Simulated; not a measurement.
# NaTiS2: the cost of one run

Method: DFT PBE, scalar-relativistic, plane waves, PAW, unless a step names another level.

8 further runs of the same task are left out: 2 that didn't finish, 6 set aside as unsound or not needed.

## Step 1: The starting structure

The structure is trigonal, space group R-3m (No. 166). The conventional cell has a = 3.564 Å, b = 3.564 Å, c = 20.104 Å, α = 90.00°, β = 90.00°, γ = 120.00°. Na (site symmetry -3m) has 6 S at 2.82 Å as nearest neighbours. Ti (site symmetry -3m) has 6 S at 2.50 Å as nearest neighbours. Around S (site symmetry 3m) lie 3 Ti at 2.50 Å and 3 Na at 2.82 Å.

Structure file:

```
CELL_PARAMETERS angstrom
1.78193 1.02880 6.70145
-1.78193 1.02880 6.70145
0.00000 -2.05760 6.70145
ATOMIC_POSITIONS crystal
Na 0.50000 0.50000 0.50000
Ti 0.00000 0.00000 0.00000
S 0.26294 0.26294 0.26294
S 0.73706 0.73706 0.73706
```

It came out lowest among 20 distinct ends of the trial cells. At a tolerance of 0.05 Å it has space group R-3m (No. 166). Site moments: 0.0 0.6 0.0 0.0 μB.

## Step 2: A stricter relaxation, on the response runs' mesh and smearing

input.yaml

```yaml
crystal:
  lattice:
    - [1.7819327776, 1.0287993688, 6.7014502497]
    - [-1.7819327776, 1.0287993688, 6.7014502497]
    - [0.0, -2.0575987377, 6.7014502497]
  atoms:
    - { symbol: Na, position: [0.5, 0.5, 0.5] }
    - { symbol: Ti, position: [0.0, 0.0, 0.0], spin: 0.62 }
    - { symbol: S, position: [0.2629390723, 0.2629390723, 0.2629390723] }
    - { symbol: S, position: [0.7370609277, 0.7370609277, 0.7370609277] }
basis:
  ecutwfc: 420
kpoints:
  mp_grid: { grid: [12, 12, 12] }
hamiltonian:
  xc: pbe
scf:
  occupations: { method: gaussian, width: 0.1 }
output:
  forces: true
  stress: true
  eigenvalues: true
  populations: true
magnetization:
  spin_polarized: true
relax:
  adjacent_minimum: "off"
  f_tol: 0.001
  max_steps: 60
  cell: { stress_tol: 0.01 }
```

Started as:

```console
dft run input.yaml --threads 3 --pin off --max-ram 7680MiB --backend cpu --events-out ev --progress --plain --runs-dir out
```

**Question.** How long does this run take on 3 threads of Arm Neoverse V1, shared host, and how much memory does it need?

About 72 s, with a peak of 0.73 GiB.
